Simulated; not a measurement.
An input:

```yaml
crystal:
  lattice:
    - [0.0, 1.7724614484, 1.7724614484]
    - [1.7724614484, 0.0, 1.7724614484]
    - [1.7724614484, 1.7724614484, 0.0]
  atoms:
    - { symbol: Co, position: [0.0, 0.0, 0.0], spin: 1.757 }
hamiltonian:
  xc: revpbe
  pseudopotentials:
    kind: paw
    paw:
      Co: "pseudopotentials/Co.paw"
basis:
  ecutwfc: 420
  fft_grid_basis: typed
kpoints:
  mp_grid: { grid: [17, 17, 17], shift: [0, 0, 0] }
magnetization:
  spin_polarized: true
scf:
  occupations: { method: fermi_dirac, width: 0.05 }
  lower_state_search: "off"
output:
  stress: true
```

and its output:

```
Engine: dft, aarch64-unknown-linux-gnu
Pseudopotentials: kind: paw
Pseudopotential: Co, paw, valence charge 17, recommended cutoff 420 eV (normal) 
Functional definition: revPBE
  parameter kappa = 1.245
  parameter beta = 0.06672455060314922
  exchange = pbe_x(kappa = kappa, mu = beta*pi^2/3)
  correlation = pbe_c(beta = beta)
Crystal: 1 atoms, lattice volume = 11.137 Å³
Basis set: ecut = 420 eV, 229 PW (Γ)
Bands: 14, of which v1, the nominal top of the filled ones, is band 9 counted from 1 (8 counted from 0)
Symmetry: 48 space group operations
Space group: Fm-3m (ITA 225), of the structure as read, at distance tolerance 2.2e-5 Å
Magnetic group: BNS 225.116 (UNI 1618), of the structure as read, at distance tolerance 2.2e-5 Å
k-points: 165 of 4913
Non-local potential: Co, projectors of the file, l = 0: 3, l = 1: 2, l = 2: 3, l = 3: 1
PAW form: soft (Blöchl's): semilocal exchange-correlation on the pseudo side does not see the compensation charge
PAW frozen core: Co, regenerated for the run's functional, and the local potential with it (the file was generated under x = pbe(κ = 0.804, μ = 0.2195149727645171), c = pbe(β = 0.06672455060314922))
PAW one-centre angular grid: Co, 590 points (default); XC on 64 Gauss nodes
Initial density: superposition of atomic densities (chi_scale 0.1, normalization cell)
Starting moments: Σ|m| = 1.757 μB on 1 of 1 site
Initial wavefunctions: pseudopotential atomic-orbital guess
Functional: x = revpbe(κ = 1.245, μ = 0.2195149727645171), c = pbe(β = 0.06672455060314922)
iter 1 solved again at ethr=4.60e-4 eV; its pass at ethr=3.10e-3 eV (dr2=7.82e-2 eV) is discarded
SCF iter   1: F=—  HF=-5129.540320 eV  |F-HF|=—  |Δ(HF+E_count)|=         —  Δρ=5.33e-2 (↑1.94e-2 ↓5.33e-2)  dr2=7.81e-2  dr2_m=1.29e-1  M=1.657 μB ∫|m|=1.689 μB  β_m=1.00  ethr=4.60e-4  ⟨swp⟩=1.0  Hψ=30255  notcnv=0
SCF iter   2: F=—  HF=-5129.551285 eV  |F-HF|=—  |Δ(HF+E_count)|=   1.10e-2  Δρ=1.22e-2 (↑1.22e-2 ↓1.04e-2)  dr2=3.13e-3  dr2_m=1.12e-2  M=1.647 μB ∫|m|=1.755 μB  β_m=1.00  ethr=4.60e-4  ⟨swp⟩=2.7  Hψ=8957  notcnv=0
SCF iter   3: F=—  HF=-5129.571914 eV  |F-HF|=—  |Δ(HF+E_count)|=   2.06e-2  Δρ=7.70e-3 (↑3.56e-3 ↓7.70e-3)  dr2=2.71e-3  dr2_m=2.05e-3  M=1.656 μB ∫|m|=1.789 μB  β_m=1.00  ethr=1.84e-5  ⟨swp⟩=2.0  Hψ=9203  notcnv=0  defer=6
SCF iter   4: F=—  HF=-5129.591776 eV  |F-HF|=—  |Δ(HF+E_count)|=   1.99e-2  Δρ=3.89e-3 (↑3.89e-3 ↓7.84e-4)  dr2=1.10e-3  dr2_m=3.53e-4  M=1.661 μB ∫|m|=1.804 μB  β_m=1.00  ethr=1.59e-5  ⟨swp⟩=2.0  Hψ=9238  notcnv=0  defer=7
SCF iter   5: F=—  HF=-5129.606988 eV  |F-HF|=—  |Δ(HF+E_count)|=   1.52e-2  Δρ=2.36e-3 (↑2.36e-3 ↓1.11e-3)  dr2=1.85e-4  dr2_m=2.48e-4  M=1.666 μB ∫|m|=1.814 μB  β_m=0.30  ethr=6.45e-6  ⟨swp⟩=2.6  Hψ=6527  notcnv=0  defer=7
Mixer restart at iter 5: flushing history
spin-set hold released at iteration 5 (site moments contracting): the magnetisation degrees of freedom join the quasi-Newton model from the next iteration; the mixer history was flushed
SCF iter   6: F=—  HF=-5129.616457 eV  |F-HF|=—  |Δ(HF+E_count)|=   9.47e-3  Δρ=2.20e-3 (↑2.20e-3 ↓1.88e-3)  dr2=4.12e-5  dr2_m=3.86e-4  M=1.669 μB ∫|m|=1.821 μB  β_m=0.65  ethr=1.09e-6  ⟨swp⟩=2.1  Hψ=6154  notcnv=0  defer=7
SCF iter   7: F=—  HF=-5129.626876 eV  |F-HF|=—  |Δ(HF+E_count)|=   1.04e-2  Δρ=3.07e-3 (↑3.07e-3 ↓1.01e-3)  dr2=7.56e-4  dr2_m=1.88e-4  M=1.678 μB ∫|m|=1.840 μB  β_m=0.66  ethr=2.42e-7  ⟨swp⟩=3.1  Hψ=9327  notcnv=0  defer=15
SCF iter   8: F=—  HF=-5129.626946 eV  |F-HF|=—  |Δ(HF+E_count)|=   6.99e-5  Δρ=2.94e-3 (↑1.00e-3 ↓2.94e-3)  dr2=8.93e-4  dr2_m=1.07e-4  M=1.681 μB ∫|m|=1.843 μB  β_m=0.58  ethr=2.42e-7  ⟨swp⟩=2.3  Hψ=9159  notcnv=0  defer=16
SCF iter   9: F=—  HF=-5129.626809 eV  |F-HF|=—  |Δ(HF+E_count)|=   1.36e-4  Δρ=2.13e-4 (↑1.55e-4 ↓2.13e-4)  dr2=5.85e-7  dr2_m=2.84e-6  M=1.680 μB ∫|m|=1.844 μB  β_m=0.79  ethr=2.42e-7  ⟨swp⟩=2.0  Hψ=7779  notcnv=0  defer=16
SCF iter  10: F=—  HF=-5129.626813 eV  |F-HF|=—  |Δ(HF+E_count)|=   3.86e-6  Δρ=7.68e-5 (↑2.89e-5 ↓7.68e-5)  dr2=1.66e-7  dr2_m=2.10e-7  M=1.680 μB ∫|m|=1.845 μB  β_m=0.89  ethr=3.44e-9  ⟨swp⟩=2.0  Hψ=7384  notcnv=0  defer=16
iter 11 met the thresholds in force, and the SCF goes on: an eigenvalue changes by 0.71 meV, over its tolerance of 0.50 meV (output.eigenvalues, Limitations)
SCF iter  11: F=-5129.626814 eV  HF=-5129.626814 eV  |F-HF|=6.25e-10  |Δ(HF+E_count)|=   5.50e-7  Δρ=1.45e-5 (↑1.42e-5 ↓1.45e-5)  dr2=1.96e-8  dr2_m=9.54e-9  M=1.680 μB ∫|m|=1.845 μB  β_m=0.95  ethr=5.88e-10  ⟨swp⟩=4.0  Hψ=13690  notcnv=0
SCF iter  12: F=-5129.626814 eV  HF=-5129.626814 eV  |F-HF|=1.77e-9  |Δ(HF+E_count)|=   2.47e-8  Δρ=3.71e-6 (↑1.94e-6 ↓3.71e-6)  dr2=1.78e-9  dr2_m=9.46e-11  M=1.680 μB ∫|m|=1.845 μB  ethr=1.16e-10  ⟨swp⟩=1.3  Hψ=13641  notcnv=0
SCF 1 converged in 12 iterations: F = -5129.626814 eV  dr2 = 1.78e-9
SCF converged after 12 iterations
an eigenvalue changed by more than its tolerance at an iteration that met the thresholds in force, so the SCF went on 1 time: the last check found none over its tolerance
Magnetization: 1.6803 μB (9.3402 up, 7.6598 down)
Absolute magnetization: 1.8451 μB (∫|ρ↑−ρ↓|, with the PAW one-centre terms)
Spin contamination: 0.0299 ħ² per cell (⟨S²⟩ above its minimum at these occupations)
Per-site moments (μB) at R_I (Å): [(1.755476127617736, 1.0339885953831804)]
Free energy (F): -5129.626814 eV
Harris-Foulkes:  -5129.626814 eV  (|F-HF|=1.77e-9)
Internal energy: -5129.617509 eV  (E = F + TS)
E sigma→0 (E₀):  -5129.622161 eV
Entropy (-TS):   -0.009305 eV (-9.305 meV/atom)
Fermi energy:    18.349287 eV
--- Per-component energies (eV) ---
  E_band       = -252.234832
  E_kinetic    = 452.674292
  E_local      = -2868.968869  (includes V_loc(G=0)·N_el)
  E_nonlocal   = 453.768758
  E_hartree    = 1201.579426
  E_xc         = -158.867221
  E_vxc        = -204.755558  (∫ρ·V_xc dr)
  E_paw        = -1518.613421  (= ΣΔE_a)
  E_vpaw       = -488.109413  (= ΣTr[D̂ρ^β])
  E_aug_tail   = 0.000062  (compensation charges beyond the density's cutoff)
  E_ewald      = -2691.157581
  E_core_change = -0.032954  (= ΣΔE_core)
  E_smearing   = -0.009305  (= −TS)
  E_closure    = 0.000000  (closes the sum)
  Σ components = -5129.626814   (vs F -5129.626814, Δ=0.00e0)
--- Stress (GPa, compression-positive) ---
        0.115251       0.000000       0.000000
        0.000000       0.115251       0.000000
        0.000000      -0.000000       0.115251
  P = ⅓ Tr σ = 0.1153 GPa (1.153 kbar)
```

The revPBE equation of state behind this took 3.4 s of wall time on 2 threads (processor not recorded). The program was a development build.
